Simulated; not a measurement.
# KH: stable or not

The cell was reached from a generator's guess, though it ends in a space group that the Crystallography Open Database lists for this formula.

Theory: DFT PBE, scalar-relativistic, plane waves, PAW. Plane waves to 420 eV, an 8×8×8 mesh through Γ for the 2-atom cell and 0.02 eV Gaussian smearing; no spin polarisation.

```xyz
2
Lattice="0.0000 2.8502 2.8502 2.8502 0.0000 2.8502 2.8502 2.8502 0.0000" Properties=species:S:1:pos:R:3 pbc="T T T"
K     2.8502    2.8502    2.8502
H     0.0000    0.0000    0.0000
```

The zero of energy is the elements' standard structures at the same level (H₂ as a molecule); no fitted shifts are applied.

Task: These tests were run: energy against the elements; phonons on a 4×4×4 q mesh. What do they show?

Result:

```csv
test,result
energy against the elements,−0.201 eV/atom
phonons on a 4×4×4 q mesh,no imaginary mode on the mesh
```

It fails none of these tests. Whether a mixture of other phases lies lower isn't tested here.

With hydrogen, zero-point motion can shift formation energies by some tens of meV/atom. The run for the phonons used an 8×8×8 k mesh.

Wall time of the runs, where recorded: PBE single point (2 atoms), 0.67 s; PBE cell relaxation (2 atoms), 2.8 s; PBE phonon run, 2.8 min. They ran on one thread of Arm Neoverse V1. The times give a sense of scale, and aren't a controlled comparison. The hosts were shared with other jobs. The program was a development build.
